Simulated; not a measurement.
# NaNbO3: shifting one sublattice

Computed with an electronic-structure code (DFT LDA, scalar-relativistic, plane waves, PAW, unless a step's input says otherwise).

## (1) The system as given

It takes space group Pm-3m (No. 221, cubic). The conventional cell has a = 3.906 Å, b = 3.906 Å, c = 3.906 Å, α = 90.00°, β = 90.00°, γ = 90.00°. Around Na (site symmetry m-3m) lie 12 O at 2.76 Å. Nb (site symmetry m-3m) has 6 O at 1.95 Å as nearest neighbours. O (site symmetry 4/mmm) has 2 Nb at 1.95 Å and 4 Na at 2.76 Å as nearest neighbours.

As a file:

```
CELL_PARAMETERS angstrom
3.90600 0.00000 0.00000
0.00000 3.90600 0.00000
0.00000 0.00000 3.90600
ATOMIC_POSITIONS crystal
Na 0.00000 0.00000 0.00000
Nb 0.50000 0.50000 0.50000
O 0.50000 0.50000 0.00000
O 0.00000 0.50000 0.50000
O 0.50000 0.00000 0.50000
```

Source of the structure: the Crystallography Open Database.

## (2) Quick check of gap, pressure and forces

File input.yaml:

```yaml
crystal:
  lattice:
    - [3.906, 0.0, 0.0]
    - [0.0, 3.906, 0.0]
    - [0.0, 0.0, 3.906]
  atoms:
    - { symbol: Na, position: [0.0, 0.0, 0.0] }
    - { symbol: Nb, position: [0.5, 0.5, 0.5] }
    - { symbol: O, position: [0.5, 0.5, 0.0] }
    - { symbol: O, position: [0.0, 0.5, 0.5] }
    - { symbol: O, position: [0.5, 0.0, 0.5] }
basis:
  ecutwfc: 420
kpoints:
  mp_grid: { grid: [6, 6, 6] }
hamiltonian:
  xc: lda
scf:
  occupations: { method: gaussian, width: 0.1 }
output:
  forces: true
  stress: true
  eigenvalues: true
```

**Question.** How long does this run take on 1 thread of an Arm CPU, shared host, and how much memory does it need?

About 3.4 s, with a peak of 0.3 GiB.
